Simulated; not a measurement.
**YbIr2: a single-point run**

Wanted: a converged single-point run for YbIr2, and a check of what comes out. The structure is shown as the input types it.

Method: DFT PBE, scalar-relativistic, plane waves, PAW; settings changed (as first typed).

1 further run of the same task is left out (set aside as unsound or not needed).

### Step 1. The starting structure

Symmetry: Fd-3m, No. 227, cubic system. Conventional cell: a = 7.551 Å, b = 7.551 Å, c = 7.551 Å, α = 90.00°, β = 90.00°, γ = 90.00°. Yb (site symmetry -43m) is surrounded by 12 Ir at 3.13 Å and 4 Yb at 3.27 Å. Ir (site symmetry -3m) is surrounded by 6 Ir at 2.67 Å.

Coordinates:

```cif
data_structure
_symmetry_space_group_name_H-M 'Fd-3m:1'
_symmetry_Int_Tables_number 227
_cell_length_a 7.5506
_cell_length_b 7.5506
_cell_length_c 7.5506
_cell_angle_alpha 90.000
_cell_angle_beta 90.000
_cell_angle_gamma 90.000
_cell_volume 430.47
loop_
_atom_site_label
_atom_site_type_symbol
_atom_site_symmetry_multiplicity
_atom_site_Wyckoff_symbol
_atom_site_fract_x
_atom_site_fract_y
_atom_site_fract_z
_atom_site_occupancy
Yb1 Yb 8 b 0.75000 0.75000 0.75000 1
Ir1 Ir 16 c 0.62500 0.12500 0.62500 1
```

### Step 2. The calculation

Input file input.yaml:

```yaml
crystal:
  lattice:
    - [0.0, -3.7752900463, 3.7752900463]
    - [0.0, 3.7752900463, 3.7752900463]
    - [-7.5505800926, 0.0, 0.0]
  atoms:
    - { symbol: Yb, position: [0.0, 0.5, 0.25] }
    - { symbol: Yb, position: [0.5, 0.0, 0.75] }
    - { symbol: Yb, position: [0.0, 0.0, 0.5] }
    - { symbol: Yb, position: [0.5, 0.5, 0.0] }
    - { symbol: Ir, position: [0.0, 0.25, 0.875] }
    - { symbol: Ir, position: [0.5, 0.75, 0.375] }
    - { symbol: Ir, position: [0.0, 0.75, 0.875] }
    - { symbol: Ir, position: [0.5, 0.25, 0.375] }
    - { symbol: Ir, position: [0.25, 0.5, 0.625] }
    - { symbol: Ir, position: [0.75, 0.0, 0.125] }
    - { symbol: Ir, position: [0.75, 0.5, 0.625] }
    - { symbol: Ir, position: [0.25, 0.0, 0.125] }
basis:
  ecutwfc: 420
kpoints:
  mp_grid: { grid: [4, 4, 4] }
hamiltonian:
  xc: pbe
scf:
  occupations: { method: gaussian, width: 0.05 }
  convergence: { dr2_threshold: 1.0e-20 }
  max_iter: 60
output:
  forces: true
  eigenvalues: true
  stress: true
```

Launch:

```sh
> dft run input.yaml --threads 8 --pin off --max-ram 14336MiB --backend cpu --events-out ev --progress --plain --runs-dir out
```

What happens when this is run?

This run ends as converged. Convergence says nothing about whether the input makes sense.

Look at the input: scf.convergence.dr2_threshold is 1.0e-20. What could go wrong: threshold needlessly tight. Once met, so tight a threshold does no harm; it costs cycles.

The test: delete scf.convergence.dr2_threshold (the default then holds).

Of two timed runs behind this (inputs of 12 atoms), the shorter took 6.2 s of wall time and the longer 11 s, on 8 threads of Arm Neoverse V1. For example: PBE single point, 6.2 s. The hosts were shared, and the program was a development build.
